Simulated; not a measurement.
Al3InN4 as one 8-atom ordering (Pmm2) on the zincblende lattice at its r2SCAN geometry, run in a PAW code at 2 levels of theory. No magnetic order. The prototype was imposed, so other structures may be more stable.

The PBE+SOC input:
```yaml
crystal:
  lattice:
    - [3.1830990426, 0.0, 0.0]
    - [0.0, 6.4290805998, 0.0]
    - [0.0, 0.0, 4.511789214]
  atoms:
    - { symbol: Al, position: [0.0, 0.7618962264, -0.000499761] }
    - { symbol: "N", position: [0.5, 0.7746676575, 0.230675125] }
    - { symbol: Al, position: [0.5, 0.0, 0.4963297419] }
    - { symbol: "N", position: [0.0, 0.0, 0.7378080074] }
    - { symbol: Al, position: [0.0, 0.2381037736, -0.000499761] }
    - { symbol: "N", position: [0.5, 0.2253323425, 0.230675125] }
    - { symbol: In, position: [0.5, 0.5, 0.4967359164] }
    - { symbol: "N", position: [0.0, 0.5, 0.8087756062] }
kpoints:
  mp_grid: { grid: [8, 4, 6] }
  band_path:
    path:
      - [0.0, 0.0, 0.0]
      - [0.5, 0.0, 0.0]
      - [0.5, 0.5, 0.0]
      - [0.0, 0.5, 0.0]
      - [0.0, 0.0, 0.5]
      - [0.5, 0.0, 0.5]
      - [0.5, 0.5, 0.5]
      - [0.0, 0.5, 0.5]
    npoints: 1
hamiltonian:
  xc: pbe
scf:
  occupations: { method: fixed }
  n_extra_bands: 12
magnetization:
  noncollinear: true
  spin_orbit: true
output:
  forces: true
  stress: true
  eigenvalues: true
  write_density: true
  write_potential: true
  elf: true
  volumetric_format: npy
```

Main results, then, where recorded, the levels near the gap in eV from the Fermi energy (columns number the bands from 0), one row a point of the path (Γ, X, S, Y, Z, U, R, T):
```
Crystal: 8 atoms, lattice volume = 92.331 Å³
Symmetry: 4 space group operations + 4 with time reversal
Magnetic group: BNS 25.58 (UNI 156)
```
```
Basis set: ecut = 420 eV, 1793 PW (Γ)
k-points: 60 of 192 (time reversal used)
SCF converged after 10 iterations
Free energy (F): -8755.784958 eV
Fermi energy:    8.400247 eV
--- Forces (eV/Å), atoms counted from 1 ---
  atom   1  Al      0.00000      0.02885    -0.01777
  atom   2  N       0.00000      0.01656    -0.03654
  atom   3  Al      0.00000      0.00000      0.07218
  atom   4  N       0.00000      0.00000    -0.01097
  atom   5  Al      0.00000    -0.02885    -0.01777
  atom   6  N       0.00000    -0.01656    -0.03654
  atom   7  In      0.00000      0.00000    -0.02434
  atom   8  N       0.00000      0.00000      0.07175
--- Stress (GPa, compression-positive) ---
        4.383725       0.000000       0.000000
        0.000000       4.319061       0.000000
        0.000000       0.000000       4.338817
  P = ⅓ Tr σ = 4.3472 GPa (43.472 kbar)
```
```tsv
band_34	band_35	band_36	band_37	band_38	band_39	band_40	band_41	band_42	band_43	band_44	band_45	band_46	band_47
-1.041	-1.041	-0.709	-0.709	-0.366	-0.366	-0.077	-0.077	1.990	1.990	3.088	3.088	6.068	6.068
-2.168	-2.168	-2.040	-2.040	-1.449	-1.449	-0.794	-0.794	2.717	2.717	2.935	2.935	5.616	5.616
-2.433	-2.433	-2.289	-2.289	-2.043	-2.043	-1.600	-1.600	3.868	3.868	4.276	4.276	4.883	4.883
-1.333	-1.333	-1.192	-1.192	-0.874	-0.874	0.000	0.000	3.639	3.639	4.027	4.027	4.705	4.705
-1.324	-1.324	-0.942	-0.942	-0.866	-0.866	-0.242	-0.242	3.911	3.911	4.737	4.737	5.592	5.592
-1.376	-1.376	-1.113	-1.113	-0.881	-0.881	-0.703	-0.703	4.821	4.821	5.214	5.214	5.458	5.458
-1.802	-1.802	-1.636	-1.636	-1.574	-1.574	-1.412	-1.412	5.681	5.681	5.978	5.978	6.300	6.300
-1.486	-1.486	-1.321	-1.321	-0.713	-0.713	-0.289	-0.289	4.444	4.444	5.320	5.320	6.000	6.000
```

With PBE+SOC the valence top lies at Y and the conduction bottom at Γ, 1.99 eV higher; the smallest vertical gap, at Γ, is 2.07 eV.

**Question.** In the first input these blocks are replaced (the band path and keys that only write files left aside):
```yaml
hamiltonian:
  xc: r2scan
scf:
  occupations: { method: fixed }
  n_extra_bands: 6
```
(magnetization left out)
What comes out?

**Answer.**
```
Basis set: ecut = 500 eV, 2357 PW (Γ)
k-points: 60 of 192 (time reversal used)
SCF converged after 8 iterations
Free energy (F): -8781.767585 eV
Fermi energy:    8.177418 eV
--- Forces (eV/Å), atoms counted from 1 ---
  atom   1  Al      0.00000      0.00014    -0.00114
  atom   2  N       0.00000    -0.00070      0.00054
  atom   3  Al      0.00000      0.00000      0.00110
  atom   4  N       0.00000      0.00000    -0.00083
  atom   5  Al      0.00000    -0.00014    -0.00114
  atom   6  N       0.00000      0.00070      0.00054
  atom   7  In      0.00000      0.00000    -0.00068
  atom   8  N       0.00000      0.00000      0.00158
--- Stress (GPa, compression-positive) ---
        0.006618       0.000000       0.000000
        0.000000       0.001591       0.000000
        0.000000       0.000000      -0.002881
  P = ⅓ Tr σ = 0.0018 GPa (0.018 kbar)
```
```tsv
band_17	band_18	band_19	band_20	band_21	band_22	band_23
-1.095	-0.728	-0.382	-0.079	2.443	3.606	6.730
-2.209	-2.097	-1.515	-0.793	3.211	3.445	6.188
-2.490	-2.312	-2.087	-1.612	4.353	4.801	5.497
-1.363	-1.235	-0.928	0.000	4.079	4.587	5.319
-1.390	-0.948	-0.890	-0.245	4.397	5.313	6.245
-1.443	-1.162	-0.913	-0.715	5.385	5.791	6.032
-1.836	-1.677	-1.639	-1.447	6.254	6.558	6.919
-1.554	-1.373	-0.701	-0.292	4.943	5.942	6.633
```
r2SCAN gives an indirect gap of 2.44 eV, from Y to Γ; the least direct gap is 2.52 eV at Γ. The mean stress is close to zero (0.00 GPa).

Totals of different functionals, or with and without spin-orbit coupling, can't be compared.

Only the levels marked +SOC include spin-orbit coupling.

Cost: 5 timed runs behind this (inputs of 8 atoms) took 6.8 to 37 s of wall time each (median 29 s), on 4 threads of Arm Neoverse V2. Among them: PBE band structure, 6.8 s; r2SCAN single point, 10 s; PBE relaxation, 29 s; r2SCAN relaxation, 37 s. Launch command: `dft run input.yaml --threads 4 --pin off --max-ram 6451MiB --backend cpu --events-out ev --progress --plain --runs-dir out`. This isn't a like-for-like benchmark. The hosts were shared, and the program was a development build.
